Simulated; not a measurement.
## Coordination and ¹⁸¹Ta quadrupole coupling in Ta3N5 under strain

Cell: a measured structure from the Crystallography Open Database (COD), relaxed with PBE at fixed cell and then changed (z stretched by 3 %, ions relaxed).

```
Ta N
1.0
     1.94310   -5.10590    0.00000
     1.94310    5.10590    0.00000
     0.00000    0.00000   10.57027
Ta N
6 10
Direct
  0.80322 0.19678 0.75000
  0.19678 0.80322 0.25000
  0.86594 0.13406 0.05859
  0.13406 0.86594 0.55859
  0.13406 0.86594 0.94141
  0.86594 0.13406 0.44141
  0.23552 0.76448 0.75000
  0.76448 0.23552 0.25000
  0.95288 0.04712 0.61821
  0.04712 0.95288 0.11821
  0.04712 0.95288 0.38179
  0.95288 0.04712 0.88179
  0.69218 0.30782 0.57514
  0.30782 0.69218 0.07514
  0.30782 0.69218 0.42486
  0.69218 0.30782 0.92486
```

Sites (sets of like atoms) are named by element and the number of their first atom in this list.

Computed with an electronic-structure code: DFT, PBE, plane waves and PAW, scalar-relativistic, 420 eV cutoff, Γ-centred 8×8×3 k-points, Fermi–Dirac smearing 0.02 eV.

Q(¹⁸¹Ta) = 3170 mb.

Question: Order the Ta environments from the weakest to the strongest quadrupole coupling.
A. Ta3: 6 N at 1.95–2.27 Å
B. Ta1: 6 N at 2.06–2.17 Å

Answer: B (624 MHz, η = 0.97), A (1176 MHz, η = 0.54).

Like point charges on the first shell alone (each adding as 1/d³) would put Ta1 above Ta3: the covalent part of each bond and the atoms beyond the first shell count as well.

Without spin–orbit coupling the gradients at and beside Ta can be off by some per cent, at some sites by more. With these PAW files V_zz is typically within 2 to 3 % of all-electron values, but misses above 10 % occur on Ta.

Run time: the run behind this (16 atoms in its input) took 57 s of wall time on 4 threads of Arm Neoverse V2, with a peak memory of 1.1 GiB. The command was `dft run input.yaml --threads 4 --pin off --max-ram 8192MiB --backend cpu --events-out ev --progress --plain --runs-dir out`. The host was shared with other jobs. The program was a development build.
